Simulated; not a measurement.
The calculation used an electronic-structure code, DFT PBE, scalar-relativistic, plane waves, PAW. Settings: cutoff 420 eV, Γ-centred meshes spaced at most about 0.3 Å⁻¹, and about 0.25 Å⁻¹ or finer for metals (2π included), Gaussian smearing. No spin polarisation.

Temperature and zero-point effects are left out.

Question: Order these relaxed structures of GaSb₂Te₂ by energy, lowest first, with the energy over the lowest of them.
A.

```cif
data_structure
_symmetry_space_group_name_H-M 'P6/mmm'
_symmetry_Int_Tables_number 191
_cell_length_a 5.6403
_cell_length_b 5.6403
_cell_length_c 6.1508
_cell_angle_alpha 90.000
_cell_angle_beta 90.000
_cell_angle_gamma 120.000
_cell_volume 169.46
loop_
_atom_site_label
_atom_site_type_symbol
_atom_site_symmetry_multiplicity
_atom_site_Wyckoff_symbol
_atom_site_fract_x
_atom_site_fract_y
_atom_site_fract_z
_atom_site_occupancy
Ga1 Ga 1 b 0.00000 0.00000 0.50000 1
Sb1 Sb 2 c 0.33333 0.66667 0.00000 1
Te1 Te 2 d 0.33333 0.66667 0.50000 1
```

B.

```cif
data_structure
_symmetry_space_group_name_H-M 'Pn-3m:1'
_symmetry_Int_Tables_number 224
_cell_length_a 6.7637
_cell_length_b 6.7637
_cell_length_c 6.7637
_cell_angle_alpha 90.000
_cell_angle_beta 90.000
_cell_angle_gamma 90.000
_cell_volume 309.43
loop_
_atom_site_label
_atom_site_type_symbol
_atom_site_symmetry_multiplicity
_atom_site_Wyckoff_symbol
_atom_site_fract_x
_atom_site_fract_y
_atom_site_fract_z
_atom_site_occupancy
Ga1 Ga 2 a 0.00000 0.00000 0.00000 1
Sb1 Sb 4 c 0.75000 0.75000 0.75000 1
Te1 Te 4 b 0.25000 0.25000 0.25000 1
```

Answer: B (0 meV/atom), A (17 meV/atom). Forms: B Pn-3m; A P6/mmm. Counting Sb or Te atoms around Ga (for each partner element, those within 1.25 times its shortest distance or 1.15 times the sum of covalent radii, where it is the nearest in units of that sum or under 1.3; the shortest distance is added where it exceeds 1.18 times the sum of covalent radii): B has Ga 8; A has Ga 6 from 3.3 Å. Both come from invented guesses. Even the lowest of the cells shown lies +0.21 eV/atom against the elements.

For metals, differences of a few meV/atom aren't resolved. These runs have no spin–orbit coupling, which can matter for Sb and Te. In P6/mmm an odd number of electrons in the primitive cell allows no gap without spin; a larger cell or a magnetic state could open one. Cells relaxed within their symmetry can be saddle points. Some types were kept out of the candidates beforehand, so the set may lack a known form.
